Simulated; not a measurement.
input.yaml

```yaml
crystal:
  lattice:
    - [4.9756623956, 0.0, 0.0]
    - [-2.4878311978, 4.3090500353, 0.0]
    - [0.0, 0.0, 8.1252566921]
  atoms:
    - { symbol: Rb, position: [0.3333333333, 0.6666666667, 0.25] }
    - { symbol: Rb, position: [0.6666666667, 0.3333333333, 0.75] }
hamiltonian:
  xc: pbesol
  pseudopotentials:
    kind: paw
    paw:
      Rb: "pseudopotentials/Rb.paw"
basis:
  ecutwfc: 420
  fft_grid_basis: typed
kpoints:
  mp_grid: { grid: [8, 8, 5], shift: [0, 0, 0] }
magnetization:
  spin_polarized: false
scf:
  occupations: { method: fermi_dirac, width: 0.1 }
  lower_state_search: "off"
output:
  stress: true
  write_density: true
  write_potential: true
  elf: true
  volumetric_format: npy
```

Terminal output

```
Warning: the record states the generating functional pbe (its physics header spells it `PBE`), which answers neither for hamiltonian.xc's functional nor for the pbesol family's — results may be inconsistent (PPs are generated against a specific XC)
Engine: dft, aarch64-unknown-linux-gnu
Pseudopotentials: kind: paw
Pseudopotential: Rb, paw, valence charge 9, recommended cutoff 420 eV (normal) 
Functional definition: PBEsol
  exchange = pbesol_x
  correlation = pbesol_c
Crystal: 2 atoms, lattice volume = 174.209 Å³
Basis set: ecut = 420 eV, 3405 PW (Γ)
Bands: 13, of which v1, the nominal top of the filled ones, is band 9 counted from 1 (8 counted from 0)
Symmetry: 24 space group operations
Space group: P63/mmc (ITA 194), of the structure as read, at distance tolerance 5.6e-5 Å
k-points: 30 of 320
Non-local potential: Rb, projectors of the file, l = 0: 3, l = 1: 2, l = 2: 2
PAW form: soft (Blöchl's): semilocal exchange-correlation on the pseudo side does not see the compensation charge
PAW frozen core: Rb, regenerated for the run's functional, and the local potential with it (the file was generated under x = pbe(κ = 0.804, μ = 0.2195149727645171), c = pbe(β = 0.06672455060314922))
PAW one-centre angular grid: Rb, 110 points (default); XC on 64 Gauss nodes
Initial density: superposition of atomic densities (neutral atoms: chi_scale 0, normalization atom), corrected by the library's trained network
Initial wavefunctions: pseudopotential atomic-orbital guess
Functional: x = pbesol(κ = 0.804, μ = 0.12345679012345678), c = pbesol(β = 0.046)
SCF iter   1: F=—  HF=-6434.013643 eV  |F-HF|=—  |Δ(HF+E_count)|=         —  Δρ=6.03e-4  dr2=3.19e-4  ethr=1.77e-3  ⟨swp⟩=7.2  Hψ=2558  notcnv=0
SCF iter   2: F=—  HF=-6434.014203 eV  |F-HF|=—  |Δ(HF+E_count)|=   5.60e-4  Δρ=2.65e-4  dr2=9.60e-5  ethr=1.77e-6  ⟨swp⟩=3.4  Hψ=1104  notcnv=0
SCF iter   3: F=—  HF=-6434.014201 eV  |F-HF|=—  |Δ(HF+E_count)|=   1.83e-6  Δρ=7.70e-5  dr2=2.36e-5  ethr=5.33e-7  ⟨swp⟩=2.2  Hψ=668  notcnv=0
SCF iter   4: F=—  HF=-6434.014203 eV  |F-HF|=—  |Δ(HF+E_count)|=   1.95e-6  Δρ=4.23e-5  dr2=9.57e-6  ethr=1.31e-7  ⟨swp⟩=1.0  Hψ=390  notcnv=0
SCF iter   5: F=—  HF=-6434.014204 eV  |F-HF|=—  |Δ(HF+E_count)|=   5.70e-7  Δρ=1.20e-5  dr2=2.32e-7  ethr=5.31e-8  ⟨swp⟩=1.7  Hψ=521  notcnv=0
SCF iter   6: F=-6434.014204 eV  HF=-6434.014204 eV  |F-HF|=6.35e-9  |Δ(HF+E_count)|=   1.66e-7  Δρ=2.01e-6  dr2=7.07e-9  ethr=5.56e-10  ⟨swp⟩=10.5  Hψ=3189  notcnv=0
SCF 1 converged in 6 iterations: F = -6434.014204 eV  dr2 = 7.07e-9
SCF converged after 6 iterations
Free energy (F): -6434.014204 eV
Harris-Foulkes:  -6434.014204 eV  (|F-HF|=6.35e-9)
Internal energy: -6433.952006 eV  (E = F + TS)
E sigma→0 (E₀):  -6433.983105 eV
Entropy (-TS):   -0.062198 eV (-31.099 meV/atom)
Fermi energy:    2.042648 eV
--- Per-component energies (eV) ---
  E_band       = -234.634250
  E_kinetic    = 381.772397
  E_local      = -1402.636340  (includes V_loc(G=0)·N_el)
  E_nonlocal   = 350.320190
  E_hartree    = 390.376871
  E_xc         = -255.534321
  E_vxc        = -268.578788  (∫ρ·V_xc dr)
  E_paw        = -5138.558013  (= ΣΔE_a)
  E_vpaw       = -76.266588  (= ΣTr[D̂ρ^β])
  E_aug_tail   = -0.000002  (compensation charges beyond the density's cutoff)
  E_ewald      = -759.940129
  E_core_change = 0.247341  (= ΣΔE_core)
  E_smearing   = -0.062198  (= −TS)
  E_closure    = 0.000000  (closes the sum)
  Σ components = -6434.014204   (vs F -6434.014204, Δ=0.00e0)
--- Stress (GPa, compression-positive) ---
        0.005977       0.000000       0.000000
       -0.000000       0.005977       0.000000
        0.000000       0.000000      -0.026842
  P = ⅓ Tr σ = -0.0050 GPa (-0.050 kbar)
--- Band table (eV; the first three rows and the last of 30) ---
  k-point 0: bands = ["-26.7651", "-26.7604", "-10.9173", "-10.8219", "-10.8219", "-10.8068", "-10.8068", "-10.8061", "0.0237", "2.1792", "2.7435", "5.5710", "5.5710"]
  k-point 1: bands = ["-26.7647", "-26.7609", "-10.9069", "-10.8205", "-10.8205", "-10.8170", "-10.8082", "-10.8082", "0.1400", "1.6551", "3.2868", "5.3805", "5.5476"]
  k-point 2: bands = ["-26.7635", "-26.7620", "-10.8796", "-10.8452", "-10.8167", "-10.8167", "-10.8120", "-10.8120", "0.4775", "1.0028", "4.0263", "4.7579", "5.5604"]
  k-point 29: bands = ["-26.7594", "-26.7592", "-10.8997", "-10.8963", "-10.8707", "-10.8618", "-10.8306", "-10.8269", "2.8391", "2.8516", "3.1619", "3.3228", "3.6461"]
```

Time and hardware: the PBEsol equation of state behind this (2 atoms in its input) took 2.2 s (wall time) on 2 threads (processor not recorded). The program was a development build.
